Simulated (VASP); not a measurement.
# Si2Ni: work function with PBE

The system is Si2Ni, a slab with vacuum.

```
CELL_PARAMETERS angstrom
3.86690 0.00000 0.00000
-1.93345 3.34883 0.00000
0.00000 0.00000 30.62529
ATOMIC_POSITIONS crystal
Si 0.66667 0.33333 0.42810
Si 0.00000 0.00000 0.47284
Si 0.33333 0.66667 0.52716
Si 0.66667 0.33333 0.57190
Ni 0.33333 0.66667 0.45032
Ni 0.00000 0.00000 0.54968
```

The cell was built by a generator and needn't be a form met in nature.

```json
{
  "Program": "VASP 6.6.1",
  "Task": "work function",
  "Functional": "PBE",
  "Potentials or basis": "VASP PAW PBE potentials, release 64 (Si, Ni)",
  "Cutoff": "520 eV",
  "k mesh": "3 × 3 × 1",
  "Occupations": "methfessel-paxton, width 0.1 eV",
  "Spin": "no spin polarisation",
  "Dipole correction": "yes",
  "Further INCAR settings": "ALGO = Normal; EDIFF = 1e-06"
}
```

* Largest force: 0.235 eV/Å
* Band gap on the k mesh: none (metal or under the smearing width)
* Work function of the upper face: 4.48 eV
* Work function of the lower face: 4.48 eV

Forces in eV/Å, atoms in the order of the input:
```
Si   0.000  0.000  0.004
Si   0.000  0.000  0.235
Si   0.000  0.000 -0.235
Si   0.000  0.000 -0.004
Ni   0.000  0.000 -0.079
Ni   0.000  0.000  0.079
```

Levels at points of the mesh, in eV from the Fermi level:
```csv
k point,band 16,band 17,band 18,band 19,band 20,band 21
"(0.00, 0.00, 0.00)",-0.04,1.21,1.22,1.42,1.42,1.78
```

Run time: 48 s on 2 MPI ranks on Intel(R) Xeon(R) 6975P-C (Granite Rapids), with other jobs on the host, peak memory 0.45 GiB a rank.

Caveat: the k mesh is coarse (spacing up to 0.63 Å⁻¹), so the values aren't converged. Spin polarisation is off, so any magnetic state and its effect on volume and gap are missing.
